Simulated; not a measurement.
All numbers below come from an electronic-structure code, DFT PBE, scalar-relativistic, plane waves, PAW. Settings: cutoff 420 eV, Γ-centred meshes spaced at most about 0.3 Å⁻¹, and about 0.25 Å⁻¹ or finer for metals (2π included), Gaussian smearing. No spin polarisation.

Temperature and zero-point effects are left out.

Question: Order these relaxed structures of Sn₂As by energy, lowest first, with the energy over the lowest of them.
A.

```cif
data_structure
_symmetry_space_group_name_H-M 'P-62m'
_symmetry_Int_Tables_number 189
_cell_length_a 8.1921
_cell_length_b 8.1921
_cell_length_c 4.0050
_cell_angle_alpha 90.000
_cell_angle_beta 90.000
_cell_angle_gamma 120.000
_cell_volume 232.77
loop_
_atom_site_label
_atom_site_type_symbol
_atom_site_symmetry_multiplicity
_atom_site_Wyckoff_symbol
_atom_site_fract_x
_atom_site_fract_y
_atom_site_fract_z
_atom_site_occupancy
Sn1 Sn 3 f 0.26836 0.00000 0.00000 1
Sn2 Sn 3 g 0.58654 0.00000 0.50000 1
As1 As 2 c 0.33333 0.66667 0.00000 1
As2 As 1 b 0.00000 0.00000 0.50000 1
```

B.

```cif
data_structure
_symmetry_space_group_name_H-M 'P-3m1'
_symmetry_Int_Tables_number 164
_cell_length_a 4.0759
_cell_length_b 4.0759
_cell_length_c 5.5662
_cell_angle_alpha 90.000
_cell_angle_beta 90.000
_cell_angle_gamma 120.000
_cell_volume 80.08
loop_
_atom_site_label
_atom_site_type_symbol
_atom_site_symmetry_multiplicity
_atom_site_Wyckoff_symbol
_atom_site_fract_x
_atom_site_fract_y
_atom_site_fract_z
_atom_site_occupancy
Sn1 Sn 2 d 0.33333 0.66667 0.69836 1
As1 As 1 a 0.00000 0.00000 0.00000 1
```

Answer: B (0 meV/atom), A (117 meV/atom). Forms: B anti-cadmium iodide type, P-3m1; A Fe2P type, P-62m. Counting As atoms around Sn (those within 1.25 times the shortest such distance or 1.15 times the sum of covalent radii, 1.27 where that leaves under three; the shortest distance is added where it exceeds 1.18 times the sum of covalent radii; a slash parts the counts of unlike sites): B has Sn 3; A has Sn 4/5 from 3.2 Å. Both come from invented guesses. Shaken at random and relaxed again, B came back.

In P-3m1, P-62m an odd number of electrons in the primitive cell allows no gap without spin; a larger cell or a magnetic state could open one. Cells without such a test can be saddle points. Some candidate types were left out of the draw beforehand, so a known form may be missing.
